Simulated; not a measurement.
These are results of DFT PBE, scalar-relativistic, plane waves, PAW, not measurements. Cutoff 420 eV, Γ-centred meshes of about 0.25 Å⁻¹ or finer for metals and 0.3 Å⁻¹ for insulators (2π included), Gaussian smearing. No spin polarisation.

Temperature and zero-point effects are left out.

Two forms of In2Ge2O3 were relaxed alike.

A. Space group I2_13 (No. 199), cubic, a = 8.670 Å. Around In lie 3 O at 2.50 Å; Ge has 3 O at 1.94 Å; O is surrounded by 2 Ge at 1.94 Å and 2 In at 2.50 Å.

B. Space group P321 (No. 150), trigonal, a = 5.226 Å, c = 7.875 Å. Around In lie 3 O at 2.57 Å; Ge has 3 O at 1.93 Å; around O lie 2 Ge at 1.93 Å and 2 In at 2.57 Å.

Question: Which form is favoured at zero pressure, and by what margin per atom?

Answer: A is lower, by 29 meV/atom. A has space group I2_13 (No. 199), 23.3 Å³/atom and a gap of 1.03 eV on its mesh; B has space group P321 (No. 150), 26.6 Å³/atom and a gap of 1.44 eV. Counting O atoms around Ge and In (those within 1.25 times the shortest such distance or 1.15 times the sum of covalent radii, 1.27 where that leaves under three; the shortest distance is added where it exceeds 1.18 times the sum of covalent radii), A has In 3 from 2.5 Å, Ge 3 and B has In 3 from 2.6 Å, Ge 3. Both come from trial cells of a structure search.

No dispersion correction is applied, so the spacing and binding between layers, chains or molecules are poorly described (P321), and this can change margins and order among such cells. Kohn–Sham gaps at this level usually fall short of measured ones. With atoms moved at random, A and B came back.

Wall times, where recorded: PBE cell relaxation (2 runs, 7 to 14 atoms), 43 to 66 s each on one thread; PBE phonon run, 19 min on 3 threads. They ran on AMD EPYC 9R45 (Zen 5). Launch command of the longest: `dft run input.yaml --threads 3 --pin off --max-ram 7680MiB --backend cpu --events-out ev --progress --plain --runs-dir out`. Each time covers all that its run computed. The hosts were shared, so the times are rough. The program was a development build.
